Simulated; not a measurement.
Runs of the program on GePd. Symmetry: Pm-3m, No. 221, cubic system. Conventional cell: a = 3.172 Å, b = 3.172 Å, c = 3.172 Å, α = 90.00°, β = 90.00°, γ = 90.00°. Ge (site symmetry m-3m) is surrounded by 8 Pd at 2.75 Å. Pd (site symmetry m-3m) has 8 Ge at 2.75 Å as nearest neighbours. The cell was built by a generator and needn't be a form met in nature.

| task | level | cell | k mesh | cutoff (eV) | points for each segment of the path | mesh quality | gap on the mesh (eV) | pressure (GPa) | relaxed volume (Å³/atom) |
| --- | --- | --- | --- | --- | --- | --- | --- | --- | --- |
| band structure | HSE06 | as given | 5 × 5 × 5 | 420 | 4 | coarse | none | -5.5 | - |
| relaxation of cell and atoms | r2SCAN+D4 | relaxed | 8 × 8 × 8 | 500 | - | not flagged | none | 0.0 | 15.38 |
| relaxation of cell and atoms | r2SCAN+D3(BJ)-ATM | relaxed | 8 × 8 × 8 | 500 | - | not flagged | none | 0.0 | (b) |
| band structure | PBEsol | as given | 5 × 5 × 5 | 420 | 14 | coarse | none | (c) | - |
| band structure | revPBE | as given | 5 × 5 × 5 | 420 | 14 | coarse | none | (a) | - |
| single point | PBE0 | as given | 5 × 5 × 5 | 420 | - | coarse | none | -5.7 | - |
| relaxation of cell and atoms | r2SCAN | relaxed | 8 × 8 × 8 | 500 | - | not flagged | none | 0.0 | 15.53 |
| single point | r2SCAN0 | as given | 5 × 5 × 5 | 500 | - | coarse | none | -7.7 | - |

Alike in all rows: potentials or basis built-in PAW; no spin polarisation; smearing fermi-dirac 0.05 eV.

**Question.** Estimate the missing entries.

**Answer.** (a) 0.8; (b) 15.37; (c) -7.9.

Caveats: some runs use coarse meshes; the PAW data sets come from PBE, with cores solved anew for the run's functional, which leaves a small shift of forces and pressure; the thresholds are loose for stress (some runs); the plane-wave basis is chosen anew once the cell has moved, so the energies of steps on either side of that aren't comparable (some runs); pairwise dispersion overbinds metals, which lowers pressure and volume (some runs).

A k mesh can miss the band edges, and the runs leave out spin-orbit coupling on Ge, Pd.

A gap of «none» marks a metal or a gap under the smearing width.

Cost: 8 timed runs behind this (inputs of 2 atoms) took 1.2 s to 1.7 min of wall time each (median 9.2 s), on 2 threads of Arm Neoverse V1. For example: PBEsol band structure, 1.2 s; revPBE band structure, 1.6 s; r2SCAN cell relaxation, 8.5 s; PBE0 single point, 15 s; r2SCAN0 single point, 18 s; HSE06 band structure, 1.7 min. Launch command: `dft run input.yaml --threads 2 --pin off --max-ram 5632MiB --backend cpu --events-out ev --progress --plain --runs-dir out`. This isn't a like-for-like benchmark. The hosts were shared, and the program was a development build.
